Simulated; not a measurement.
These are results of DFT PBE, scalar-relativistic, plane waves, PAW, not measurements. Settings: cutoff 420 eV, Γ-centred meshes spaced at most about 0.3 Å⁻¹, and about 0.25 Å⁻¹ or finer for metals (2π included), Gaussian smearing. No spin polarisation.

These are static total energies at zero pressure.

Two forms of Ta₂H₃ were relaxed alike.

1.

```yaml
crystal:
  lattice:
    - [3.02077, 0.00000, 0.00000]
    - [0.00000, 3.02077, 0.00000]
    - [0.00000, 0.00000, 4.72997]
  atoms:
    - { symbol: Ta, position: [0.50000, 0.00000, 0.25954] }
    - { symbol: Ta, position: [0.00000, 0.50000, 0.74046] }
    - { symbol: H, position: [0.00000, 0.00000, 0.00000] }
    - { symbol: H, position: [0.50000, 0.00000, 0.67847] }
    - { symbol: H, position: [0.00000, 0.50000, 0.32153] }
```

2.

```yaml
crystal:
  lattice:
    - [3.06336, 0.00000, 0.00000]
    - [-1.53168, 2.65295, 0.00000]
    - [0.00000, 0.00000, 5.36707]
  atoms:
    - { symbol: Ta, position: [0.66667, 0.33333, 0.76638] }
    - { symbol: Ta, position: [0.33333, 0.66667, 0.23362] }
    - { symbol: H, position: [0.66667, 0.33333, 0.39273] }
    - { symbol: H, position: [0.33333, 0.66667, 0.60727] }
    - { symbol: H, position: [0.00000, 0.00000, 0.00000] }
```

Question: Which form is favoured at zero pressure, and by what margin per atom?

Answer: Cell 2 is lower, by 60 meV/atom. Cell 1 has space group P-4m2 (No. 115), 8.6 Å³/atom and no gap on its mesh; cell 2 has the La2O3 (A sesquioxide) type, space group P-3m1 (No. 164), 8.7 Å³/atom and no gap. In cell 1, Ta is surrounded by 3 H at 1.95–1.98 Å, 4 H at 2.16 Å, 1 H at 2.75 Å and 12 Ta at 3.02–3.25 Å; H on a site of symmetry -4m2 has 4 Ta at 1.95 Å and 4 H at 2.14 Å; H on a site of symmetry 2mm has 1 Ta at 1.98 Å, 2 H at 2.14 Å and 4 Ta at 2.16 Å. In cell 2, Ta is surrounded by 4 H at 1.96–2.01 Å, 3 H at 2.17 Å and 9 Ta at 3.06–3.07 Å; H on a site of symmetry 3m has 4 Ta at 1.96–2.01 Å and 3 H at 2.11 Å; H on a site of symmetry -3m is surrounded by 6 Ta at 2.17 Å. Both come from invented guesses. Shaken at random and relaxed again, cell 2 came back. Checks on cell 2: unstable against strain, though with no imaginary mode at Γ (other wave vectors untested).

These runs have no spin–orbit coupling, which can matter for Ta. With hydrogen, zero-point motion can shift such differences by 10 meV/atom or more. Cells without such a test can be saddle points.
